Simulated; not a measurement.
Start of a relaxation of PrW2I2:

```yaml
crystal:
  lattice:
    - [3.02720, 1.74775, 5.52974]
    - [-3.02720, 1.74775, 5.52974]
    - [0.00000, -3.49550, 5.52974]
  atoms:
    - { symbol: Pr, position: [0.04931, 0.04931, 0.04931] }
    - { symbol: W, position: [0.21196, 0.21196, 0.21196] }
    - { symbol: W, position: [0.61850, 0.61850, 0.61850] }
    - { symbol: I, position: [0.83818, 0.83818, 0.83818] }
    - { symbol: I, position: [0.36710, 0.36710, 0.36710] }
```

The calculation used an electronic-structure code, DFT PBE, scalar-relativistic, plane waves, PAW, and for the lanthanide a 4f-in-core norm-conserving potential. Cutoff 660 eV, Gaussian smearing, Γ-centred meshes. Cell and atoms relax first on a coarse mesh, the cell is then made exact in the group found at 0.06 to 0.08 Å, and last on a converged mesh; the steps can't lower the symmetry of their start. No spin polarisation.

A guess keeps its type if space group and coordination stay and the shape of the cell changes little (axis ratios within about 15 %, angles within 6°); the volume may change.

Q: Does it keep its structure type, or change into something else?

A: It doesn't keep its type. The symmetry stays R3m (No. 160). The volume per atom shrinks by 6.3 %, from 35.1 to 32.9 Å³. The shortest distance goes from 2.57 Å (W–I) to 2.51 Å (W–W). The ratio c/a of the conventional cell changes by a factor of 2.54. Counting neighbours within 15 % of an atom's shortest distance, the start has I 1/8, Pr 1, W 2/14 and the end I 3/6, Pr 9, W 3. In detail, at the end around Pr lie 3 I at 3.31 Å, 6 W at 3.35–3.39 Å, 1 I at 4.10 Å and 6 Pr at 4.34 Å; W on its first site has 3 W at 2.51 Å, 3 I at 3.09 Å and 3 Pr at 3.39 Å; around I on its first site lie 6 W at 3.09–3.13 Å and 1 Pr at 4.10 Å; 2 more sites not described.

```xyz
5
Lattice="2.1709 1.2534 10.0761 -2.1709 1.2534 10.0761 0.0000 -2.5067 10.0761" Properties=species:S:1:pos:R:3 pbc="T T T"
Pr    0.0000    0.0000    0.2107
W     0.0000    0.0000   22.6519
W     0.0000    0.0000   12.5091
I     0.0000    0.0000    4.3119
I     0.0000    0.0000   18.2020
```

Energies over the elements count from the elements' standard structures at the same level, with no fitted energy shifts.

Q: At what energy does it end?

A: +0.13 eV/atom. The separate elements lie lower, so it is unstable against them.

The last run used a 12×12×12 mesh for its 5-atom cell and Gaussian smearing of 0.10 eV. No dispersion correction is applied, so the spacing and binding between layers, chains or molecules are poorly described. Spin–orbit coupling, which can matter for I and W, is left out. An odd number of valence electrons (the lanthanide is held trivalent, its 4f shell in the core) allows no gap without spin; another valence of the lanthanide, a larger cell or a magnetic state could open one. The reference form of I is held partly by dispersion forces, which this level lacks. A structure relaxed within its symmetry needn't be a true minimum.

The lanthanide is trivalent by construction, without f bands, f moments or other valences. The reference runs of the other elements, and any phases without the lanthanide, used 420 eV, which shifts energies against them by under 10 meV/atom. The lanthanide's reference is the lowest of its hcp, dhcp and fcc cells.

In counts of neighbours, a slash parts the counts of unlike sites.

Timing: of two of the runs behind this (inputs of 5 atoms; 1 unconverged or failed), the shorter lasted 3.3 min of wall time and the longer 3.5 min, on 1 to 4 threads of Intel Xeon Platinum 8259CL (Skylake/Cascade Lake). Launch command of the longer: `dft run input.yaml --threads 4 --pin off --max-ram 11264MiB --backend cpu --events-out ev --progress --plain --runs-dir out`. The hosts were shared with other jobs. The program was a development build.
